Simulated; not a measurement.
**Equation of state of strontium, hcp**

Theory: DFT, r2SCAN, plane waves (500 eV) with PAW, scalar-relativistic. The PAW files were generated under PBE, with cores re-solved for the functional.

The cell is scaled uniformly from the relaxed one, with fractional coordinates and shape fixed. Energies are extrapolated to zero smearing, pressures are those at the given smearing. Magnetic state: spin not included.

```json
{"V (Å³/atom)": "50.347", "E − E₀ (meV/atom)": "35.9", "P (GPa)": "1.83"}
{"V (Å³/atom)": "52.636", "E − E₀ (meV/atom)": "15.1", "P (GPa)": "1.13"}
{"V (Å³/atom)": "54.924", "E − E₀ (meV/atom)": "3.5", "P (GPa)": "0.52"}
{"V (Å³/atom)": "57.213", "E − E₀ (meV/atom)": "0.0", "P (GPa)": "0.00"}
{"V (Å³/atom)": "59.501", "E − E₀ (meV/atom)": "3.3", "P (GPa)": "-0.44"}
{"V (Å³/atom)": "61.790", "E − E₀ (meV/atom)": "12.5", "P (GPa)": "-0.82"}
{"V (Å³/atom)": "64.078", "E − E₀ (meV/atom)": "26.6", "P (GPa)": "-1.14"}
```

(1) Fit a third-order Birch-Murnaghan equation.

Results:

(1) V₀ = 57.20 Å³/atom, B₀ = 12.0 GPa, B₀′ = 2.8.

Timing: 7 timed runs behind this (r2SCAN equation of state; inputs of 2 atoms) took 10 to 21 s of wall time each (median 15 s), on one thread of Intel Xeon Platinum 8259CL (Skylake/Cascade Lake). The hosts were shared, so the times are rough. The program was a development build.
